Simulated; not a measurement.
Method: DFT PBE, scalar-relativistic, plane waves, PAW. Settings: cutoff 420 eV, Γ-centred meshes spaced at most about 0.3 Å⁻¹, and about 0.25 Å⁻¹ or finer for metals (2π included), Gaussian smearing. Collinear spin in cells that started with moments and kept them past the coarse steps, no spin elsewhere.

All energies are static (0 K, no zero-point motion).

Compare these two cells of MnSiIr, each relaxed at this level.

A. (site moments Mn 3.9 μB)

```xyz
3
Lattice="2.7551 0.0000 0.0000 0.0000 3.9400 0.0000 0.0000 0.0000 5.1434" Properties=species:S:1:pos:R:3 pbc="T T T"
Mn    0.0000    1.9700    0.0000
Si    1.3776    0.0000    2.5717
Ir    0.0000    1.9700    2.5717
```

B. (site moments Mn 1.0 μB)

```xyz
3
Lattice="3.1700 0.0000 0.0000 0.0000 3.1700 0.0000 0.0000 0.0000 4.6617" Properties=species:S:1:pos:R:3 pbc="T T T"
Mn    1.5850    1.5850    0.0000
Si    0.0000    0.0000    0.0000
Ir    1.5850    1.5850    2.3308
```

Problem. Which form is favoured at zero pressure, and by what margin per atom?

Solution. A is lower, by 0.66 eV/atom. A has space group Pmmm (No. 47), 18.6 Å³/atom and no gap on its mesh; B has space group P4/mmm (No. 123), 15.6 Å³/atom and no gap. Counting Si atoms around Ir and Mn (those within 1.25 times the shortest such distance or 1.15 times the sum of covalent radii, 1.27 where that leaves under three; the shortest distance is added where it exceeds 1.18 times the sum of covalent radii), A has Mn 8 from 3.5 Å, Ir 4 and B has Mn 4, Ir 8 from 3.2 Å. The lower one is the more open, so pressure narrows the difference. Even the lower one lies +0.23 eV/atom against the reference forms of the elements (uncorrected), so neither is stable at this level. In A, Mn has 2 Ir at 2.57 Å and 2 Mn at 2.76 Å; Si has 4 Ir at 2.40 Å and 2 Si at 2.76 Å; Ir has 4 Si at 2.40 Å, 2 Mn at 2.57 Å and 2 Ir at 2.76 Å. In B, Mn has 4 Si at 2.24 Å and 2 Ir at 2.33 Å; Si is surrounded by 4 Mn at 2.24 Å; Ir is surrounded by 2 Mn at 2.33 Å. Both come from invented guesses.

Spin–orbit coupling, which can matter for Ir, is left out. Another magnetic order may lie lower. Cells relaxed within their symmetry can be saddle points.

Time and hardware: of two of the runs behind this (PBE cell relaxation; inputs of 3 atoms), the shorter needed 3.1 min of wall time and the longer 5.7 min, on one thread of Intel Xeon Platinum 8259CL (Skylake/Cascade Lake). Launch command: `dft run input.yaml --threads 1 --pin off --max-ram 2560MiB --backend cpu --events-out ev --progress --plain --runs-dir out`. The hosts were shared, and the program was a development build.
